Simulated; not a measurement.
Level of theory: DFT PBE, scalar-relativistic, plane waves, PAW. All cells share a 420 eV cutoff and Γ-centred k meshes spaced at most about 0.3 Å⁻¹ (about 0.25 or finer for metals, 2π included). No spin polarisation in the final relaxations.

Each of these unrelaxed guesses is relaxed in cell and atoms within its symmetry. A guess keeps its type if space group and coordination stay and the shape of the cell changes little (axis ratios within about 15 %, angles within 6°); the volume may change.

1. SrAlO

```
Sr Al O
1.0
     5.96125    0.00000    0.00000
     0.00000    2.54939    3.82234
     0.00000   -2.54939    3.82234
Sr Al O
1 1 1
Cartesian
  0.0000 0.0000 4.9395
  0.0000 0.0000 3.0156
  0.0000 0.0000 0.2860
```

2. Si2Ge3

```
Si Ge
1.0
     2.78933    0.00000    0.00000
    -1.39466    2.41563    0.00000
     0.00000    0.00000   13.09670
Si Ge
2 3
Direct
  0.00000 0.00000 0.60000
  0.00000 0.00000 0.40000
  0.00000 0.00000 0.80000
  0.00000 0.00000 0.00000
  0.00000 0.00000 0.20000
```

Problem. Which guesses survive the relaxation?

Solution. Guess 2 keeps its type.

```csv
guess,kept,start group,end group,V start (Å³/atom),V end,"b/a and c/a, end over start",nearest neighbours start,nearest neighbours end
1,no,Amm2,Amm2,38.7,32.7,"2.06, 1.46","Al 1, O 6, Sr 1","Al 1, O 1, Sr 1"
2,yes,P6/mmm,P6/mmm,17.6,17.7,"1.00, 0.99","Ge 8, Si 8","Ge 8, Si 8"
```

Neighbours count within 15 % of an atom's shortest distance; end groups are read at 0.02 Å (0.05 Å in metals).

In SrAlO Amm2 an odd number of electrons in the primitive cell allows no gap without spin; a larger cell or a magnetic state could open one. Cells relaxed within their symmetry can be saddle points.

Run times: of two of the runs behind this (PBE cell relaxation; inputs of 3 to 5 atoms), the shorter took 2.1 min of wall time and the longer 5.2 min, on one thread of Intel Xeon at 2.7 GHz. Launch command: `dft run input.yaml --threads 1 --pin off --max-ram 2560MiB --backend cpu --events-out ev --progress --plain --runs-dir out`. The hosts were shared, so the times are rough. The program was a development build.
